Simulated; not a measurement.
Level of theory: DFT PBE, scalar-relativistic, plane waves, PAW. Cutoff 420 eV, Γ-centred meshes of about 0.25 Å⁻¹ or finer for metals and 0.3 Å⁻¹ for insulators (2π included), Gaussian smearing. No spin polarisation.

These are static total energies at zero pressure.

Two forms of Hf₄N were relaxed alike.

A.

```xyz
5
Lattice="4.5123 0.0000 0.0000 0.0000 4.5123 0.0000 0.0000 0.0000 4.5123" Properties=species:S:1:pos:R:3 pbc="T T T"
Hf    0.0000    0.0000    0.0000
Hf    2.2561    2.2561    0.0000
Hf    2.2561    0.0000    2.2561
Hf    0.0000    2.2561    2.2561
N     2.2561    2.2561    2.2561
```

B.

```xyz
5
Lattice="3.2150 0.0000 0.0000 -1.6075 2.7843 0.0000 0.0000 0.0000 10.2897" Properties=species:S:1:pos:R:3 pbc="T T T"
Hf    1.6075    0.9281    8.9910
Hf    0.0000    1.8562    1.2988
Hf    1.6075    0.9281    3.8794
Hf    0.0000    1.8562    6.4103
N     0.0000    0.0000    0.0000
```

**Question.** Which form is favoured at zero pressure, and by what margin per atom?

**Answer.** B is lower, by 9 meV/atom. A has space group Pm-3m (No. 221), 18.4 Å³/atom and no gap on its mesh; B has space group P-3m1 (No. 164), 18.4 Å³/atom and no gap. In A, Hf on a site of symmetry m-3m is surrounded by 12 Hf at 3.19 Å; Hf on a site of symmetry 4/mmm is surrounded by 2 N at 2.26 Å and 12 Hf at 3.19 Å; N has 6 Hf at 2.26 Å. In B, Hf on its first site has 3 N at 2.27 Å and 12 Hf at 3.18–3.22 Å; Hf on its second site has 12 Hf at 3.14–3.22 Å; N is surrounded by 6 Hf at 2.27 Å. Both come from trial cells of a structure search, whose lowest cell (Cmce, 18.7 Å³/atom) lies 53 meV/atom below the lower of the two.

For metals, differences of a few meV/atom aren't resolved. These runs have no spin–orbit coupling, which can matter for Hf. A magnetic state wasn't ruled out in cells without spin, among them Pm-3m, P-3m1. Cells relaxed within their symmetry can be saddle points. Some candidate types were left out of the draw beforehand, so a known form may be missing.

Cost: 3 of the runs behind this (PBE cell relaxation; inputs of 5 to 10 atoms) took 14 s to 2.1 min of wall time each, on one thread of AMD EPYC 9R45 (Zen 5). Launch command: `dft run input.yaml --threads 1 --pin off --max-ram 2560MiB --backend cpu --events-out ev --progress --plain --runs-dir out`. The hosts were shared, so the times are rough. The program was a development build.
